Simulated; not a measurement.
# BaBr2: a single-point run

Wanted: a converged single-point run for BaBr2, and a check of what comes out. The structure is shown as the input types it. The cell is built on a prototype (3R-MoS2 type) and needn't be the phase found in nature.

Program: an electronic-structure code. Level of theory: density functional or hybrid calculation with the settings of its input, plane waves (as first typed). These are calculated values, not measurements.

3 further runs of the same task are left out: 1 for a known fault of the program, 2 that didn't finish.

**1. The structure to begin with**

It takes space group R3m (No. 160, trigonal). The conventional cell has a = 4.633 Å, b = 4.633 Å, c = 19.542 Å, α = 90.00°, β = 90.00°, γ = 120.00°. Ba (site symmetry 3m) has 6 Br at 3.23 to 3.24 Å as nearest neighbours. Br (site symmetry 3m) is surrounded by 3 Ba at 3.23 Å. Around Br (site symmetry 3m) lie 3 Ba at 3.24 Å.

Structure file:

```xyz
3
Lattice="2.3165 1.3374 6.5141 -2.3165 1.3374 6.5141 0.0000 -2.6748 6.5141" Properties=species:S:1:pos:R:3 pbc="T T T"
Ba    0.0000    0.0000    0.0077
Br    0.0000    0.0000    8.3339
Br    0.0000    0.0000    4.6866
```

**2. Running it**

Contents of input.yaml:

```yaml
crystal:
  lattice:
    - [2.3164788348, 1.3374196788, 6.5140961113]
    - [-2.3164788348, 1.3374196788, 6.5140961113]
    - [0.0, -2.6748393578, 6.5140961113]
  atoms:
    - { symbol: Ba, position: [0.0003933189, 0.0003933189, 0.0003933189] }
    - { symbol: Br, position: [0.4264549935, 0.4264549935, 0.4264549935] }
    - { symbol: Br, position: [0.2398183543, 0.2398183543, 0.2398183543] }
kpoints:
  mp_grid: { grid: [4, 4, 4] }
hamiltonian:
  xc: pbesol
scf:
  occupations: { method: fixed }
  n_extra_bands: 4
  convergence: { dr2_threshold: 1.0e-20 }
  max_iter: 58
output:
  forces: true
  stress: true
  eigenvalues: true
```

Run with:

```bash
dft run input.yaml --threads 4 --pin off --max-ram 3686MiB --backend cpu --events-out ev --progress --plain --runs-dir out
```

What happens when this is run?

The program finished normally. Convergence says nothing about whether the input makes sense.

In the input, scf.convergence.dr2_threshold is 1.0e-20. The risk: threshold needlessly tight. Once met, so tight a threshold does no harm; it costs cycles.

To check: delete scf.convergence.dr2_threshold (the default then holds).

Run times: of two timed runs behind this (inputs of 3 atoms), the shorter took 3.1 s of wall time and the longer 3.5 s, on 4 threads (processor not recorded). Of these: PBEsol single point, 3.1 s. The program was a development build.
